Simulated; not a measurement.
Level: PBE, no spin polarisation; 420 eV; 5×5×8 Γ-centred mesh; fermi-dirac occupations (width 0.1419 eV); the program, fixed geometry.

Computed maps in the lattice plane spanned by b (left to right, 5.20 Å, 16 points from zero) and c (bottom to top, 2.97 Å, 9 points from zero), 90° apart, at height 0.000 along a. The fields are smooth PAW ones with compensation charges, not the true ones near nuclei.

Valence density. Digits on a logarithmic scale: 0 up to 0.03 e/Å³, each further digit a factor of 1.6, 9 from 1.3 e/Å³ up:
```
9996445555544699
9975456787654579
7654568999864456
4444569999965444
4444569999965444
7654468999865456
9975456787654579
9996445555544699
9997444555444799
```

ELF. Ten even steps from '0' (0.05) to '9' (0.98):
```
6883012111210388
8861111111111168
4311212464212113
0002313898313200
0002313898313200
4311212464212113
8861111111111168
6883012111210388
3784012333210487
```

The cell is YCo3B2. Which atoms lie within 0.2 Å of this plane, and where (fractions of b and c)?

Y at (0.00, 0.00), Co at (0.50, 0.50). The whole cell:
```
B Y Co
1.0
     2.60186    4.50153    0.00000
     2.60186   -4.50153    0.00000
     0.01969    0.00000   -2.96870
B Y Co
2 1 3
Direct
  0.33200 0.66800 0.00000
  0.66800 0.33200 0.00000
  0.00000 0.00000 0.00000
  0.50000 0.00000 0.50000
  0.00000 0.50000 0.50000
  0.50000 0.50000 0.50000
```

Origin: a known structure type with other elements, at an estimated volume, so it need not be a known compound. Caveats: no spin polarisation, so a magnetic state may lie lower.

Cost: the run behind this (6 atoms in its input) took 75 s of wall time on one thread (processor not recorded). Launch command: `dft run input.yaml --threads 1 --pin off --max-ram 2560MiB --backend cpu --events-out ev --progress --plain --runs-dir out`. The program was a development build.
